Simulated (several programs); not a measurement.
**SiF (chair-type functionalised monolayer) from semi-empirical methods to plane-wave DFT**

SiF as a chair-type functionalised monolayer, relaxed with r2SCAN in the unnamed code, was computed with several methods. In-plane lattice: a = 3.928 Å, b = 3.928 Å, γ = 120.0°; thickness between the outer nuclei 3.93 Å. Around Si lie 1 F at 1.61 Å and 3 Si at 2.38 Å; around F lie 1 Si at 1.61 Å. Values at 0 K without nuclear motion; spin polarisation is off, and the phase may be a hypothetical one.

```cif
data_structure
_symmetry_space_group_name_H-M 'P 1'
_symmetry_Int_Tables_number 1
_cell_length_a 3.9280
_cell_length_b 3.9280
_cell_length_c 31.2512
_cell_angle_alpha 90.000
_cell_angle_beta 90.000
_cell_angle_gamma 120.000
_cell_volume 417.57
loop_
_atom_site_label
_atom_site_type_symbol
_atom_site_fract_x
_atom_site_fract_y
_atom_site_fract_z
_atom_site_occupancy
Si1 Si 0.33333 0.66667 0.33131 1
Si2 Si 0.66667 0.33333 0.30866 1
F1 F 0.33333 0.66667 0.38282 1
F2 F 0.66667 0.33333 0.25716 1
```
Periodic in the plane only; c spans the vacuum.

Gaps and times are for a single point on this cell. Times are rough, from shared hosts (Arm Neoverse N1; Intel Xeon Processor @ 2.50GHz), and each method has its own mesh and cell size. PM6 (MOPAC), PM7 (MOPAC), GFN1-xTB (tblite), GFN2-xTB (tblite) treat a cluster of cells at its zone centre, which samples few k points: where these miss a band edge, the gap comes out too large for that reason alone. Gaps from k meshes are read at a limited set of points (mesh, symmetry points, PBE's band edges), so each method's own least gap may be somewhat smaller. xTB and the PM methods were fitted mostly to molecules, and can miss a solid's gap by electronvolts. Minimal bases can be far off for gaps. Times of the plane-wave rungs are withheld (a dash), since they come from other jobs, hosts and meshes; the meshes of hybrids and Hartree-Fock don't converge their gaps to the digits shown. GLLB-SC's gap includes the derivative discontinuity. d marks a direct gap, i an indirect one (no mark: not told apart).

| method | kind | gap (eV) | atoms computed | processor time |
| --- | --- | --- | --- | --- |
| GFN1-xTB (tblite) | tight binding | 0.60 | cluster | – |
| GFN2-xTB (tblite) | tight binding | 1.54 | cluster | – |
| light PBE (260 eV, its own mesh) | light plane-wave | 0.58 d | 4 | 4.8 s |
| PM7 (MOPAC) | semi-empirical | 7.72 | cluster | – |
| PBE/single zeta (GPAW) | small basis | 0.69 d | 4 | – |
| PM6 (MOPAC) | semi-empirical | 3.82 | cluster | – |
| PBE | semilocal | 0.60 d | 4 | – |
| LDA | semilocal | 0.45 d | 4 | – |
| r2SCAN | semilocal | 0.83 d | 4 | – |
| GLLB-SC (GPAW) | model potential | 1.62 | 4 | – |
| HSE06 | hybrid | 1.50 d | 4 | – |
| PBE0 | hybrid | 2.20 d | 4 | – |

Against HSE06 (1.50 eV) the nearest gap at the points sampled is that of GFN2-xTB (tblite) (+0.04 eV) and the farthest that of PM7 (MOPAC) (+6.23 eV). HSE06 is only a yardstick of convenience, and nearness to it can be luck.
